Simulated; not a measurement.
**TePd**

```
Pd Te
1.0
     4.35742    0.00000    0.00000
    -2.17871    3.77364    0.00000
     0.00000    0.00000    6.76467
Pd Te
2 2
Cartesian
  0.0000 2.5158 -0.0347
  2.1787 1.2579 3.3476
  0.0000 2.5158 2.5782
  2.1787 1.2579 5.9605
```

Atom numbers follow the list: Pd1, Pd2, Te3, Te4.

The cell was built from the wurtzite type and relaxed in the same program, and has space group P6_3mc; it needn't be a known or the stable phase.

Spin polarisation is left out, and whether a magnetic state lies lower isn't shown here.

No spin–orbit coupling, which matters for the heavy atoms here.

All numbers are computed: DFT, PBE, all-electron LAPW, scalar-relativistic; DFT, PBE, PAW with the program's default frozen-core files, scalar-relativistic.

For LAPW: a Γ-centred 9×9×5 k mesh, Fermi–Dirac smearing of 0.08 eV, basis error target 1 meV/atom, no spin polarisation. PAW takes a cutoff of 420 eV at this cell. The runs share mesh, smearing and spin set-up. Values come from LAPW unless marked.

- Band gap: none: bands cross the Fermi level, a metal
- Density of states at the Fermi level (0.2 eV bin): 3.42 states/eV per cell
- Löwdin charges (with 0.48 e of the cell spilling out of the atomic basis, so their sizes and signs hang on that basis): Pd1 0.74, Te3 -0.50 e
- Bader charges (from the PAW run): Pd1 -0.20, Te3 +0.20 e
- Volume per atom: 27.81 Å³
- Pressure at this cell: 0.1 kbar

Of two timed runs behind this (inputs of 4 atoms), the shorter took 68 s of wall time and the longer 4.1 min, on one thread (processor not recorded). Launch command: `dft run input.yaml --threads 1 --pin off --max-ram 3072MiB --backend cpu --events-out ev --progress --plain --runs-dir out`. The program was a development build.
